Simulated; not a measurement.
A free-standing chair-type functionalised monolayer of CSiFF, relaxed with r2SCAN. The sheet's in-plane cell has a = 3.138 Å, b = 3.138 Å (γ = 120.0°), and its outermost atoms lie 3.58 Å apart along the normal. C is surrounded by 1 F at 1.43 Å; Si is surrounded by 1 F at 1.59 Å; F is surrounded by 1 C at 1.43 Å; F is surrounded by 1 Si at 1.59 Å.

```yaml
crystal:
  lattice:
    - [3.13764, 0.00000, 0.00000]
    - [-1.56882, 2.71727, 0.00000]
    - [0.00000, 0.00000, 30.39587]
  atoms:
    - { symbol: C, position: [0.33333, 0.66667, 0.33711] }
    - { symbol: Si, position: [0.66667, 0.33333, 0.31865] }
    - { symbol: F, position: [0.33333, 0.66667, 0.38415] }
    - { symbol: F, position: [0.66667, 0.33333, 0.26648] }
```
The sheet repeats along a and b alone.

3 runs of a plane-wave code on this cell differ in the functional (and in the settings that go with it). Levels are in eV from each run's valence top; v1 is the last filled band, c1 the first empty one.

Run A, mean stress +0.4 N/m (compression positive):
```tsv
point	v5	v3	v1	c1	c2	c3
Γ	-5.22	-4.92	0.00	3.36	7.37	8.36
M	-5.84	-5.13	-1.20	4.99	7.78	9.15
K	-6.67	-4.90	-2.95	8.21	8.74	9.40
```

Run B, mean stress +1.6 N/m (compression positive):
```tsv
point	v5	v3	v1	c1	c2	c3
Γ	-4.45	-4.11	0.00	1.94	5.88	7.14
M	-5.11	-4.31	-1.01	3.67	6.04	7.51
K	-5.91	-4.27	-2.48	6.35	7.22	7.73
```

Run C, mean stress 0.0 N/m (compression positive):
```tsv
point	v5	v3	v1	c1	c2	c3
Γ	-4.74	-4.42	0.00	2.34	6.52	7.84
M	-5.39	-4.62	-1.09	4.10	6.60	8.21
K	-6.20	-4.55	-2.65	6.92	7.83	8.42
```

**Question.** Match the runs to PBE, r2SCAN, HSE06.

**Answer.** A is HSE06, B is PBE, C is r2SCAN. In order of the gap: PBE 1.94, r2SCAN 2.34, HSE06 3.36 eV. The stress vanishes for r2SCAN, which relaxed the cell.

No spin polarisation and no zero-point or thermal motion; the cell was built from a prototype and may be hypothetical.

The stress of a hybrid is loosely converged in these runs.

The meshes of the hybrids are coarse, so their gaps aren't converged to the digits shown.

For some runs the program warns that the potential is rough where the density is thin, which bears on empty states near the vacuum.

Wall times with 4 atoms in the input: PBE band structure, 4.3 s; r2SCAN single point, 6.6 s; PBE relaxation, 22 s; r2SCAN relaxation, 25 s; HSE06 single point, 64 s. They ran on 4 threads of Arm Neoverse V2. Launch command: `dft run input.yaml --threads 4 --pin off --max-ram 5529MiB --backend cpu --events-out ev --progress --plain --runs-dir out`. Each time covers all that its run computed. The hosts were shared with other jobs. The program was a development build.
